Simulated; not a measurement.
Structures of SrY3: which is lowest?

Plane-wave DFT with scalar-relativistic PAW potentials, cutoff 500 eV, Γ-centred meshes chosen by cell and gap, Gaussian smearing with energies taken to zero width. Every cell was relaxed (cell and atoms) in a run of its own, within the symmetry of its start. Functional: r2SCAN.

Relaxed structures (starts from databases or built by putting these elements on another compound's sites):
A. Pm-3n, 8 atoms in the computed cell, a = 6.727 Å; sites (symmetry × multiplicity) Sr m-3. × 2, Y -4m.2 × 6; start: built
B. Pm-3m, 4 atoms in the computed cell, a = 5.283 Å; sites (symmetry × multiplicity) Sr m-3m × 1, Y 4/mm.m × 3; start: built

Rank them by energy. Could pressure change the order?

```csv
structure,group,E − E(lowest) (meV/atom),V (Å³/atom),gap on mesh (eV)
B,Pm-3m,0.0,36.85,0.00
A,Pm-3n,140,38.05,0.00
```

B is lowest, 140 meV/atom under A. The lowest is also the densest of these, so pressure wouldn't bring one of the others in at first order. Other structures may lie lower than all of these, and vibrations aren't counted.

Time and hardware: of two timed runs behind this (r2SCAN cell relaxation; inputs of 4 to 8 atoms), the shorter needed 67 s of wall time and the longer 2.3 min, on one thread of Arm Neoverse V1. The hosts were shared, and the program was a development build.
